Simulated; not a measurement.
# CdO: a single-point run

Aim: a sound single-point run of CdO. The structure is shown as the input types it.

Program: an electronic-structure code. Level of theory: density functional or hybrid calculation with the settings of its input, plane waves (as first typed). These are calculated values, not measurements.

3 further runs of the same task are left out: 1 for a known fault of the program, 2 that didn't finish.

## Step 1: Starting point

It takes space group Fm-3m (No. 225, cubic). Conventional cell: a = 4.706 Å, b = 4.706 Å, c = 4.706 Å, α = 90.00°, β = 90.00°, γ = 90.00°. Around Cd (site symmetry m-3m) lie 6 O at 2.35 Å. O (site symmetry m-3m) has 6 Cd at 2.35 Å as nearest neighbours.

Coordinates:

```
CELL_PARAMETERS angstrom
0.00000 2.35300 2.35300
2.35300 0.00000 2.35300
2.35300 2.35300 0.00000
ATOMIC_POSITIONS crystal
Cd 0.00000 0.00000 0.00000
O 0.50000 0.50000 0.50000
```

## Step 2: The run

input.yaml reads:

```yaml
crystal:
  lattice:
    - [0.0, 2.3530013821, 2.3530013821]
    - [2.3530013821, 0.0, 2.3530013821]
    - [2.3530013821, 2.3530013821, 0.0]
  atoms:
    - { symbol: Cd, position: [0.0, 0.0, 0.0] }
    - { symbol: O, position: [0.5, 0.5, 0.5] }
kpoints:
  mp_grid: { grid: [4, 4, 4] }
hamiltonian:
  xc: hse06
scf:
  occupations: { method: fermi_dirac, width: 0.02 }
  n_extra_bands: 4
  max_iter: 59
output:
  forces: true
  stress: true
  eigenvalues: true
basis:
  ecutrho_ratio: 1
```

Started as:

```sh
$ dft run input.yaml --threads 4 --pin off --max-ram 3686MiB --backend cpu --events-out ev --progress --plain --runs-dir out
```

Q: Will this input give a usable result? If not, why, and what should change?

The run converged and reported no error, with warnings (cutoff below recommended, stress exchange threshold loose, stress scf threshold loose). Its log warns: «basis.ecutrho_ratio = 1 (ecutrho = 420 eV) is below the records' recommended 1680 eV»

The suspect setting: basis.ecutrho_ratio is 1. The grid or cutoff for the density and potential is too coarse for the wavefunction basis: a density holds Fourier components up to twice the waves' wavevector.

To check: delete basis.ecutrho_ratio (the default then holds).

Time and hardware: of two timed runs behind this (inputs of 2 atoms), the shorter needed 2.1 s of wall time and the longer 2.3 s, on 4 threads of Intel Xeon 6975P-C (Granite Rapids). Among them: HSE06 single point, 2.3 s. The hosts were shared, so the times are rough. The program was a development build.
